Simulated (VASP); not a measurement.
## Which face does K expose?

Aim: compare the low-index faces of K at one level of theory.

Main program and level: VASP 6.6.1; PBE; plane waves and PAW (K_pv).

## Step 1: The starting structure

Symmetry: Im-3m, No. 229, cubic system. Conventional cell: a = 5.230 Å, b = 5.230 Å, c = 5.230 Å, α = 90.00°, β = 90.00°, γ = 90.00°. Nearest to K lie 8 K at 4.53 Å.

Coordinates:

```cif
data_structure
_symmetry_space_group_name_H-M 'Im-3m'
_symmetry_Int_Tables_number 229
_cell_length_a 5.2300
_cell_length_b 5.2300
_cell_length_c 5.2300
_cell_angle_alpha 90.000
_cell_angle_beta 90.000
_cell_angle_gamma 90.000
_cell_volume 143.06
loop_
_atom_site_label
_atom_site_type_symbol
_atom_site_symmetry_multiplicity
_atom_site_Wyckoff_symbol
_atom_site_fract_x
_atom_site_fract_y
_atom_site_fract_z
_atom_site_occupancy
K1 K 2 a 0.00000 0.00000 0.00000 1
```

## Step 2: The bulk reference, job relaxation, k-mesh 10×10×10

The bulk crystal is relaxed first, so that the slabs are cut at this functional's lattice.

INCAR reads:

```
SYSTEM = K
PREC = Accurate
ENCUT = 420
EDIFF = 1E-06
NELM = 120
ISMEAR = 1
SIGMA = 0.15
LREAL = .FALSE.
ALGO = Normal
GGA = PE
NBANDS = 9
LORBIT = 11
LWAVE = .FALSE.
LCHARG = .FALSE.
KPAR = 4
LASPH = .TRUE.
IBRION = 2
NSW = 30
ISIF = 3
EDIFFG = -0.01
POTIM = 0.4
```

POSCAR reads:

```
K
1.0
   -2.6150000000      2.6150000000      2.6150000000
    2.6150000000     -2.6150000000      2.6150000000
    2.6150000000      2.6150000000     -2.6150000000
K
1
Direct
    0.0000000000      0.0000000000      0.0000000000
```

KPOINTS reads:

```
Automatic mesh
0
Gamma
10 10 10
0 0 0
```

Potentials, in the order of the species: K_pv (PBE family, release 64).

Launch:

```
mpirun -np 4 vasp_std
```

Output:

```text
[banner, memory and clock lines left out]
running    4 mpi-ranks, on    1 nodes
 distrk:  each k-point on    1 cores,    4 groups
 distr:  one band on    1 cores,    1 groups

 POSCAR found type information on POSCAR K
 POSCAR found :  1 types and       1 ions
 LDA part: xc-table for (Slater+PW92), standard interpolation
 POSCAR, INCAR and KPOINTS ok, starting setup
 FFT: planning ... GRIDC
 FFT: planning ... GRID_SOFT
 FFT: planning ... GRID
 WAVECAR not read
 entering main loop
       N       E                     dE             d eps       ncg     rms          rms(c)
DAV:   1     0.117992406457E+02    0.11799E+02   -0.27777E+03   862   0.448E+02
DAV:   2    -0.929748064797E+00   -0.12729E+02   -0.12680E+02   974   0.821E+01
DAV:   3    -0.102268771706E+01   -0.92940E-01   -0.92920E-01  1244   0.740E+00
DAV:   4    -0.102286707300E+01   -0.17936E-03   -0.17935E-03  1018   0.254E-01
DAV:   5    -0.102286807010E+01   -0.99710E-06   -0.99720E-06  1138   0.179E-02    0.140E+00
DAV:   6    -0.102338718269E+01   -0.51911E-03   -0.10187E-03  1030   0.213E-01    0.869E-01
DAV:   7    -0.102405624037E+01   -0.66906E-03   -0.23056E-03   973   0.318E-01    0.439E-02
DAV:   8    -0.102409393202E+01   -0.37692E-04   -0.81167E-05   946   0.715E-02    0.110E-02
DAV:   9    -0.102409636654E+01   -0.24345E-05   -0.67242E-06  1012   0.174E-02    0.273E-03
DAV:  10    -0.102409571607E+01    0.65048E-06   -0.14938E-06   945   0.877E-03
   1 F= -.10240957E+01 E0= -.10236935E+01  d E =-.102410E+01
 curvature:   0.00 expect dE= 0.000E+00 dE for cont linesearch  0.000E+00
 trial: gam= 0.00000 g(F)=  0.240E-62 g(S)=  0.376E-03 ort = 0.000E+00 (trialstep = 0.100E+01)
 search vector abs. value=  0.376E-03
 bond charge predicted
       N       E                     dE             d eps       ncg     rms          rms(c)
DAV:   1    -0.102561064208E+01   -0.15143E-02   -0.25469E-02   861   0.117E+00    0.164E-01
DAV:   2    -0.102476664447E+01    0.84400E-03   -0.88596E-04   868   0.209E-01    0.817E-02
DAV:   3    -0.102444576285E+01    0.32088E-03   -0.78864E-04   888   0.204E-01    0.340E-02
DAV:   4    -0.102443087529E+01    0.14888E-04   -0.10077E-05   962   0.223E-02    0.448E-03
DAV:   5    -0.102443109080E+01   -0.21551E-06   -0.13917E-06   959   0.863E-03
   2 F= -.10244311E+01 E0= -.10240294E+01  d E =-.335375E-03
[...]
3 F= -.10249887E+01 E0= -.10245883E+01  d E =-.892948E-03
 curvature:  -2.21 expect dE=-0.349E-04 dE for cont linesearch -0.349E-04
 ZBRENT: extrapolating
 opt :   5.0709  next Energy=    -1.025030 (dE=-0.934E-03)
 bond charge predicted
       N       E                     dE             d eps       ncg     rms          rms(c)
DAV:   1    -0.102635995414E+01   -0.13711E-02   -0.28740E-02   857   0.124E+00    0.174E-01
DAV:   2    -0.102540803439E+01    0.95192E-03   -0.99859E-04   867   0.221E-01    0.868E-02
DAV:   3    -0.102504579648E+01    0.36224E-03   -0.88963E-04   883   0.216E-01    0.360E-02
DAV:   4    -0.102502930233E+01    0.16494E-04   -0.11248E-05   969   0.235E-02    0.483E-03
DAV:   5    -0.102502951088E+01   -0.20855E-06   -0.16001E-06   973   0.925E-03
   4 F= -.10250295E+01 E0= -.10246296E+01  d E =-.933795E-03
 curvature:  -2.61 expect dE=-0.208E-06 dE for cont linesearch -0.208E-06
 trial: gam= 0.00000 g(F)=  0.912E-62 g(S)=  0.794E-07 ort =-0.547E-05 (trialstep = 0.181E+01)
 search vector abs. value=  0.795E-07
 reached required accuracy - stopping structural energy minimisation
```

Wall time 15 s (4 MPI ranks of AMD EPYC 7R43, shared host); peak memory 0.58 GiB.

The logs omit lines about the potential files and the build; timing stands in the text.

OUTCAR, selected parts (step 2):

```text
ion  position               nearest neighbor table
   1  0.000  0.000  0.000-

  LATTYP: Found a body centered cubic cell.
 ALAT       =     5.2300000000

 Subroutine GETGRP returns: Found 48 space group operations
 (whereof 48 operations were pure point group operations)

The static configuration has the point symmetry O_h .

 Found     47 irreducible k-points:

   k-points           NKPTS =     47   k-points in BZ     NKDIM =     47   number of bands    NBANDS=      9

   dimension x,y,z NGX =    30 NGY =   30 NGZ =   30
   dimension x,y,z NGXF=    60 NGYF=   60 NGZF=   60

   ENCUT  =  420.0 eV  30.87 Ry    5.56 a.u.   7.57  7.57  7.57*2*pi/ulx,y,z

   NELECT =       7.0000    total number of electrons

 k-points in reciprocal lattice and weights: Automatic mesh
   0.00000000  0.00000000  0.00000000       0.001
   0.10000000  0.00000000  0.00000000       0.012
   0.20000000  0.00000000  0.00000000       0.012
   0.30000000  0.00000000  0.00000000       0.012
   0.40000000  0.00000000  0.00000000       0.012
   0.50000000  0.00000000  0.00000000       0.006
   0.10000000  0.10000000  0.00000000       0.024
   0.20000000  0.10000000  0.00000000       0.048
   0.30000000  0.10000000 -0.00000000       0.048
[...]
0.50000000  0.50000000  0.40000000       0.012
   0.50000000  0.50000000  0.50000000       0.001

 average (electrostatic) potential at core
       1 -17.4000

 E-fermi :  -1.1985

 k-point     1 :       0.0000    0.0000    0.0000
  band No.  band energies     occupation
      1     -16.7835      2.00000
      2     -16.7835      2.00000
      3     -16.7835      2.00000
      4      -3.3511      2.00000
      5       3.1197      0.00000
      6       3.1197      0.00000
      7       3.1197      0.00000
      8       4.0598      0.00000
      9       4.0598      0.00000

 k-point     2 :       0.1000    0.0000    0.0000
  band No.  band energies     occupation
      1     -16.7899      2.00000
      2     -16.7857      2.00000
      3     -16.7835      2.00000
      4      -3.2271      2.00000
      5       2.9138      0.00000
      6       2.9563      0.00000
      7       3.2211      0.00000
      8       3.8551      0.00000
      9       4.0256      0.00000

 k-point     3 :       0.2000    0.0000    0.0000
  band No.  band energies     occupation
      1     -16.8067      2.00000
      2     -16.7913      2.00000
      3     -16.7835      2.00000
      4      -2.8631      2.00000
      5       2.1902      0.00000
      6       2.6089      0.00000
      7       3.5213      0.00000
      8       3.8250      0.00000
      9       3.9896      0.00000

  Total       -0.0008282     -0.0008282     -0.0008282     -0.0000000     -0.0000000      0.0000000
  in kB       -0.0179443     -0.0179443     -0.0179443     -0.0000000     -0.0000000      0.0000000
  external PRESSURE =      -0.0179443 kB  Pullay stress =       0.0000000 kB

  energy-cutoff  :      420.00
  volume of cell :       73.95
      direct lattice vectors                 reciprocal lattice vectors
    -2.644179804  2.644179804  2.644179804     0.000000000  0.189094554  0.189094554
     2.644179804 -2.644179804  2.644179804     0.189094554  0.000000000  0.189094554
     2.644179804  2.644179804 -2.644179804     0.189094554  0.189094554  0.000000000

 POSITION                                       TOTAL-FORCE (eV/Angst)
 -----------------------------------------------------------------------------------
      2.64418     -2.64418      2.64418        -0.000000      0.000000     -0.000000
 -----------------------------------------------------------------------------------
    total drift:                                0.000000     -0.000000      0.000000

  FREE ENERGIE OF THE ION-ELECTRON SYSTEM (eV)
  ---------------------------------------------------
  free  energy   TOTEN  =        -1.0250295109 eV

  energy  without entropy=       -1.0238298535  energy(sigma->0) =       -1.02462963

 reached required accuracy - stopping structural energy minimisation

 total charge
# of ion       s       p       d       tot
------------------------------------------
    1        0.149   6.007   0.011   6.167

[... 3 further parts left out ...]
```

This run has no spin polarisation. Its electron count is odd, so without a moment it is a metal by construction. The k-mesh is coarse for a metal. The run keeps the 48 symmetry operations of its start, so it cannot find a distortion of lower symmetry.

Step by step:

| step | energy less that of the first step (eV) | largest force (eV/Å) | pressure (GPa) | volume (Å³) |
| --- | --- | --- | --- | --- |
| 1 | 0.0000 | 0.0000 | 0.13 | 71.53 |
| 2 | -0.0003 | 0.0000 | 0.10 | 72.00 |
| 3 | -0.0009 | 0.0000 | 0.03 | 73.43 |
| 4 | -0.0009 | 0.0000 | 0.00 | 73.95 |

| conventional cell, symmetrised | before | after | change |
| --- | --- | --- | --- |
| a (Å) | 5.230 | 5.288 | +1.1 % |
| b (Å) | 5.230 | 5.288 | +1.1 % |
| c (Å) | 5.230 | 5.288 | +1.1 % |
| volume (Å³/atom) | 71.53 | 73.95 | +3.4 % |

The relaxed structure:

```xyz
1
Lattice="-2.6442 2.6442 2.6442 2.6442 -2.6442 2.6442 2.6442 2.6442 -2.6442" Properties=species:S:1:pos:R:3 pbc="T T T"
K     0.0000    0.0000    0.0000
```

This step gave:

* electronic cycles: 26
* electrons: 7
* free energy (TOTEN): -1.025 eV
* energy at zero smearing: -1.025 eV
* Fermi energy: -1.198 eV
* metallic: yes

The run ended after 4 ionic steps, 0.001 eV below its first step, once forces and stress met EDIFFG = -0.01.

Energy at zero smearing: -1.02463 eV.

## Step 3: The bulk reference, job self-consistent run, k-mesh 13×13×13

INCAR reads:

```
SYSTEM = K
PREC = Normal
ENCUT = 320
EDIFF = 1E-06
NELM = 120
ISMEAR = 1
SIGMA = 0.15
LREAL = .FALSE.
ALGO = Fast
GGA = PE
NBANDS = 9
LORBIT = 11
LWAVE = .FALSE.
LCHARG = .FALSE.
KPAR = 4
LASPH = .TRUE.
```

POSCAR reads:

```
K
1.0
   -2.6441798035      2.6441798035      2.6441798035
    2.6441798035     -2.6441798035      2.6441798035
    2.6441798035      2.6441798035     -2.6441798035
K
1
Direct
    0.0000000000      0.0000000000      0.0000000000
```

KPOINTS reads:

```
Automatic mesh
0
Gamma
13 13 13
0 0 0
```

Launch:

```
mpirun -np 4 vasp_std
```

Output:

```text
[... set-up lines as in an earlier step ...]
 entering main loop
       N       E                     dE             d eps       ncg     rms          rms(c)
DAV:   1     0.859670667873E+01    0.85967E+01   -0.25739E+03  1664   0.375E+02
DAV:   2    -0.948874567605E+00   -0.95456E+01   -0.95066E+01  1712   0.679E+01
DAV:   3    -0.102595969706E+01   -0.77085E-01   -0.77068E-01  2154   0.639E+00
DAV:   4    -0.102614017032E+01   -0.18047E-03   -0.18047E-03  1779   0.256E-01
DAV:   5    -0.102614089531E+01   -0.72499E-06   -0.72506E-06  2140   0.165E-02    0.133E+00
RMM:   6    -0.102677903860E+01   -0.63814E-03   -0.70069E-04  1557   0.180E-01    0.819E-01
RMM:   7    -0.102750982984E+01   -0.73079E-03   -0.19078E-03  1654   0.306E-01    0.424E-02
RMM:   8    -0.102755584713E+01   -0.46017E-04   -0.11070E-04  1979   0.901E-02    0.660E-03
RMM:   9    -0.102755747592E+01   -0.16288E-05   -0.20351E-05  2041   0.422E-02    0.375E-03
RMM:  10    -0.102755729473E+01    0.18119E-06   -0.43679E-06  2070   0.176E-02
   1 F= -.10275573E+01 E0= -.10274129E+01  d E =-.433087E-03
```

Elapsed: 4.4 s, on 4 MPI ranks; peak memory 0.4 GiB.

OUTCAR, selected parts (step 3):

```text
  LATTYP: Found a body centered cubic cell.
 ALAT       =     5.2883596070

The static configuration has the point symmetry O_h .

 Found     84 irreducible k-points:

   k-points           NKPTS =     84   k-points in BZ     NKDIM =     84   number of bands    NBANDS=      9

   dimension x,y,z NGX =    20 NGY =   20 NGZ =   20
   dimension x,y,z NGXF=    40 NGYF=   40 NGZF=   40

   ENCUT  =  320.0 eV  23.52 Ry    4.85 a.u.   6.68  6.68  6.68*2*pi/ulx,y,z

   NELECT =       7.0000    total number of electrons

 E-fermi :  -1.1725

 k-point     1 :       0.0000    0.0000    0.0000
  band No.  band energies     occupation
      1     -16.7827      2.00000
      2     -16.7827      2.00000
      3     -16.7827      2.00000
      4      -3.3508      2.00000
      5       3.1202      0.00000
      6       3.1202      0.00000
      7       3.1202      0.00000
      8       4.0602      0.00000
      9       4.0602      0.00000

 k-point     2 :       0.0769    0.0000    0.0000
  band No.  band energies     occupation
      1     -16.7865      2.00000
      2     -16.7840      2.00000
      3     -16.7827      2.00000
      4      -3.2773      2.00000
      5       3.0083      0.00000
      6       3.0195      0.00000
      7       3.1803      0.00000
      8       3.9105      0.00000
      9       4.0382      0.00000

  Total       -0.0066227     -0.0066227     -0.0066227      0.0000000      0.0000000      0.0000000
  in kB       -0.1434873     -0.1434873     -0.1434873      0.0000000      0.0000000      0.0000000
  external PRESSURE =      -0.1434873 kB  Pullay stress =       0.0000000 kB

  energy-cutoff  :      320.00
  volume of cell :       73.95
      direct lattice vectors                 reciprocal lattice vectors
    -2.644179804  2.644179804  2.644179804     0.000000000  0.189094554  0.189094554
     2.644179804 -2.644179804  2.644179804     0.189094554  0.000000000  0.189094554
     2.644179804  2.644179804 -2.644179804     0.189094554  0.189094554  0.000000000

 POSITION                                       TOTAL-FORCE (eV/Angst)
 -----------------------------------------------------------------------------------
      0.00000      0.00000      0.00000         0.000000      0.000000      0.000000
 -----------------------------------------------------------------------------------
    total drift:                                0.000000     -0.000000      0.000000

  FREE ENERGIE OF THE ION-ELECTRON SYSTEM (eV)
  ---------------------------------------------------
  free  energy   TOTEN  =        -1.0275572947 eV

  energy  without entropy=       -1.0271242074  energy(sigma->0) =       -1.02741293

 total charge
# of ion       s       p       d       tot
------------------------------------------
    1        0.149   6.006   0.011   6.167

[... 2 parts as in an earlier step ...]

[... 6 further parts left out ...]
```

This step gave:

```yaml
electronic_cycles: 10
free_energy_toten: -1.028 eV
energy_at_zero_smearing: -1.027 eV
fermi_energy: -1.173 eV
```

Energy at zero smearing: -1.02741 eV.

The run ends at a pressure of -0.01 GPa.

(Part 1 of 4 ends here.)

[Lines on the potential files, build, host, timing and source positions are cut from VASP's logs without a mark.]

[Logs are printed without paths, hosts, clocks, repeated set-up lines and the standing remarks that a program may print on its own settings, such as how far it seeks lower states.]

[Hosts, paths, dates, database ids (printed as entryN), source tags and the programs' standing remarks are cut or masked in the printed files.]

[Runs that stopped without an error message from VASP are left out.]

[In band tables of VASP the shares of atoms and orbitals are scaled to a sum of 1 inside the atoms' spheres.]
